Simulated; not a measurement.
# Two states of PbCSeS₄

```
Pb S C Se
1.0
    -0.00217   -0.00219    4.58678
     6.09269   -6.22490    2.29342
     5.70928    5.83932   -2.29917
Pb S C Se
1 4 1 1
Direct
  0.97831 0.98176 0.00642
  0.42138 0.01738 0.26129
  0.55361 0.26807 0.98621
  0.13334 0.97260 0.70998
  0.86101 0.72766 0.00846
  0.75085 0.49554 0.49123
  0.10307 0.45382 0.26647
```

Single point with PBEsol. Cutoff 420 eV, PAW datasets, 4×2×3 (shifted by 0, 0, 0.5 steps) k mesh, fermi-dirac filling (width 0.1 eV). The cell carries a charge of -1 e on a uniform background.

State A: S2 up, S3 up, S4 up, C6 up, Se7 down (collinear spin). State B: no moments (collinear spin).

Question: Which state is lower, and how do they differ?

Answer: State A is lower by 81.9 meV an atom at zero smearing; in free energy at this smearing B lies +64.2 meV an atom from A.

| state | free energy (meV/atom) | largest moment in a small sphere (μB) | net moment (μB/cell) | gap on mesh (eV) | pressure (GPa) | largest force (eV/Å) |
| --- | --- | --- | --- | --- | --- | --- |
| A | 0.0 | 1.22 | 3.04 | metal | n/a | 2.09 |
| B | 64.2 | 0.00 | 0.00 | metal | n/a | 2.48 |

Origin: a cell with a point defect, so it need not be a known compound. Caveats: the k mesh is coarse if the cell is a metal; atoms or cell far from equilibrium; charged cell with a uniform background; the input typed no starting moments.

Of two timed runs behind this (inputs of 7 atoms), the shorter took 23 s of wall time and the longer 61 s, on one thread (processor not recorded). The program was a development build.
